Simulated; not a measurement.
A relaxed cell of Ti2WN3 is given with its symmetry left out. The cell was found from a structure generator's guess, not taken from experiment.

These are results of DFT PBE, scalar-relativistic, plane waves, PAW, not measurements. Cutoff 420 eV, Γ-centred mesh, Gaussian smearing, no spin polarisation.

```yaml
crystal:
  lattice:
    - [2.87786, 0.00000, 0.00000]
    - [-1.43893, 2.49230, 0.00000]
    - [0.00000, 0.00000, 8.33174]
  atoms:
    - { symbol: Ti, position: [0.33333, 0.66667, 0.84030] }
    - { symbol: Ti, position: [0.33333, 0.66667, 0.15970] }
    - { symbol: W, position: [0.33333, 0.66667, 0.50000] }
    - { symbol: N, position: [0.00000, 0.00000, 0.66092] }
    - { symbol: N, position: [0.00000, 0.00000, 0.00000] }
    - { symbol: N, position: [0.00000, 0.00000, 0.33908] }
```

Energies over the elements count from the elements' standard structures at the same level (N₂ as a molecule), with no fitted energy shifts.

Task: Find its symmetry and describe it.

Result: P-6m2 (No. 187), with Ti and W ordered on tungsten carbide sites. Conventional cell: a = 2.878 Å, c = 8.332 Å. Ti has 6 N at 2.13–2.23 Å, 1 Ti at 2.66 Å, 1 W at 2.84 Å and 6 Ti at 2.88 Å; W has 6 N at 2.13 Å, 2 Ti at 2.84 Å and 6 W at 2.88 Å; N on a site of symmetry 3m is surrounded by 3 W at 2.13 Å and 3 Ti at 2.23 Å; around N on a site of symmetry -6m2 lie 6 Ti at 2.13 Å.

Task: What is its formation energy per atom?

Result: −1.12 eV/atom.

Task: Is it a metal?

Result: Yes, bands cross the Fermi level on the 18×18×6 mesh.

The last run used an 18×18×6 mesh (in the run's order of axes) for its 6-atom cell and Gaussian smearing of 0.10 eV. Spin–orbit coupling, which can matter for W, is left out. A later test with randomly moved atoms came back to the same energy, though modes that don't fit the test's cell weren't probed. Another cell of Ti2WN3 relaxed alike, in R32, lies 27 meV/atom lower, so this cell isn't the stable form at this level.

Wall times with 6 atoms in the input, where recorded: PBE single point, 14 s; PBE cell relaxation (3 runs), 85 s to 3.2 min each. They ran on one thread of Arm Neoverse V1. Launch command: `dft run input.yaml --threads 1 --pin off --max-ram 2560MiB --backend cpu --events-out ev --progress --plain --runs-dir out`. The times give a sense of scale, and aren't a controlled comparison. The hosts were shared with other jobs. The program was a development build.
